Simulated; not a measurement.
# How well defined is a computed U? ThTe by linear response

```yaml
crystal:
  lattice:
    - [3.82700, 0.00000, 0.00000]
    - [0.00000, 3.82700, 0.00000]
    - [0.00000, 0.00000, 3.82700]
  atoms:
    - { symbol: Th, position: [0.00000, 0.00000, 0.00000] }
    - { symbol: Te, position: [0.50000, 0.50000, 0.50000] }
```

Plane waves and PAW, scalar-relativistic (no spin–orbit coupling), 6×6×6 k-mesh, space group Pm-3m; spin: none. U acts on the Th 5f shell and is computed by perturbation theory on the q mesh given, once or until it repeats.

(1) What U results, and how much does the protocol matter?

Answers

(1) 
```csv
functional,mode,start,q mesh,projectors,cutoff (eV),U (eV),occupation in the last response cycle,gap with U
PBE,one shot,U = 0,2×2×2,all electron orthogonalised atomic,420,Th 5f: 1.63,0.50,zero (metallic on this mesh)
PBE,self-consistent,U = 0,2×2×2,all electron orthogonalised atomic,420,Th 5f: 1.48,0.39,zero (metallic on this mesh)
PBEsol,self-consistent,U = 0,2×2×2,all electron orthogonalised atomic,420,Th 5f: 1.50,0.39,zero (metallic on this mesh)
PBE,one shot,U = 0,2×2×2,atomic,420,Th 5f: 0.95,0.93,zero (metallic on this mesh)
```

U is the difference of the inverse responses of the shell's occupation to a shift of its level, χ0⁻¹ − χ⁻¹. For the run that gives 0.95 eV: 1/(-0.4393) − 1/(-0.3098) = -2.28 + 3.23 = 0.95 eV. χ0 is the response at fixed potentials; the self-consistent χ is smaller in size, because the electrons' repulsion opposes the change. With all else alike, changing the projectors from all electron orthogonalised atomic to atomic moves U by -0.68 eV; changing the functional from PBE to PBEsol moves U by +0.02 eV; changing the mode from one shot to self-consistent moves U by -0.15 eV. The values for Th 5f spread over 0.7 eV, so a U holds for its own projectors and protocol alone. Of 5 runs of this kind 1 is left out: 1 repeats the settings of a row above.

Caveats: filled bands differ between k-points; the cell was built from a structure type's sites at the measured volume; the q mesh wasn't varied.

The choice of projector matters far more here than either self-consistency or the change of gradient functional. Plain atomic orbitals count 0.93 electrons in the Th 5f shell, against 0.50 for the orthogonalised set in the same one-shot mode. The surplus probably reflects overlap with Te 5p and neighbouring Th orbitals rather than additional localised f charge, so the two calculations perturb different subspaces.

With Te formally a dianion, thorium keeps two valence electrons, which mainly enter broad 6d-derived bands. The modest 5f occupation therefore suggests hybridisation, not a localised f configuration, and mobile 6d electrons can screen a charge change in the f shell efficiently, in keeping with the small U. Self-consistency lowers the occupation to 0.39, as expected when the correction raises sparsely filled f orbitals and shifts weight into other states; this feedback probably also accounts for the modest fall in U. Whether any of these values improves the description of ThTe would have to be judged against a measured property, such as its photoemission spectrum.

Timing: 4 timed runs behind this (inputs of 2 atoms) took 7 to 27 s of wall time each, on 4 threads of Arm Neoverse V1. Launch command: `dft run input.yaml --threads 4 --pin off --max-ram 6144MiB --backend cpu --events-out ev --progress --plain --runs-dir out`. The hosts were shared, and the program was a development build.
